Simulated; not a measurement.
Level of theory: DFT PBE, scalar-relativistic, plane waves, PAW. Settings: cutoff 420 eV, Γ-centred meshes spaced at most about 0.3 Å⁻¹, and about 0.25 Å⁻¹ or finer for metals (2π included), Gaussian smearing. Collinear spin in cells that started with moments and kept them past the coarse steps, no spin elsewhere.

These are static total energies at zero pressure.

Compare these two cells of TaCo3, each relaxed at this level.

A. (site moments Co 1.6 (×2), 1.7 μB) Space group P-4m2 (No. 115), tetragonal, a = 2.563 Å, c = 8.659 Å. Ta is surrounded by 4 Ta at 2.56 Å, 4 Co at 2.66 Å and 4 Ta at 3.62 Å; Co on a site of symmetry 2mm has 2 Co at 2.38 Å, 4 Co at 2.56 Å and 2 Ta at 2.66 Å; around Co on a site of symmetry -4m2 lie 4 Co at 2.38 Å and 4 Co at 2.56 Å.

B. (site moments Ta -0.1; Co 0.6 (×2), 1.8 μB) Space group P-6m2 (No. 187), hexagonal, a = 3.662 Å, c = 4.841 Å. Ta has 6 Co at 2.47 Å, 6 Co at 3.21 Å and 6 Ta at 3.66 Å; Co on a site of symmetry 3m is surrounded by 4 Co at 2.30–2.41 Å, 3 Ta at 2.47 Å and 1 Co at 2.55 Å; around Co on a site of symmetry -6m2 lie 6 Co at 2.41 Å and 6 Ta at 3.21 Å.

Question: Which is lower in energy, and by how much?

Answer: B is lower, by 0.33 eV/atom. A has space group P-4m2 (No. 115), 14.2 Å³/atom and no gap on its mesh; B has space group P-6m2 (No. 187), 14.1 Å³/atom and no gap. Counting all near atoms (those within 1.25 times the shortest distance at each site; a slash parts the counts of unlike sites), A has Ta 8, Co 8 and B has Ta 6, Co 6/8. Even the lower one lies +0.37 eV/atom against the reference forms of the elements (uncorrected), so neither is stable at this level. Both come from invented guesses. The part of the Crystallography Open Database at hand lists TaCo3 in space groups No. 166, 221; no cell shown has one of them.

These runs have no spin–orbit coupling, which can matter for Ta. The magnetic state reached may not be the lowest. Cells relaxed within their symmetry can be saddle points. Some structure types and database cells were kept out of the candidates from the start, so a known form may be missing.

Cost: of two of the runs behind this (PBE cell relaxation; inputs of 4 atoms), the shorter took 54 s of wall time and the longer 2.9 min, on 4 threads of Arm Neoverse V2. Launch command: `dft run input.yaml --threads 4 --pin off --max-ram 8192MiB --backend cpu --events-out ev --progress --plain --runs-dir out`. The hosts were shared with other jobs. The program was a development build.
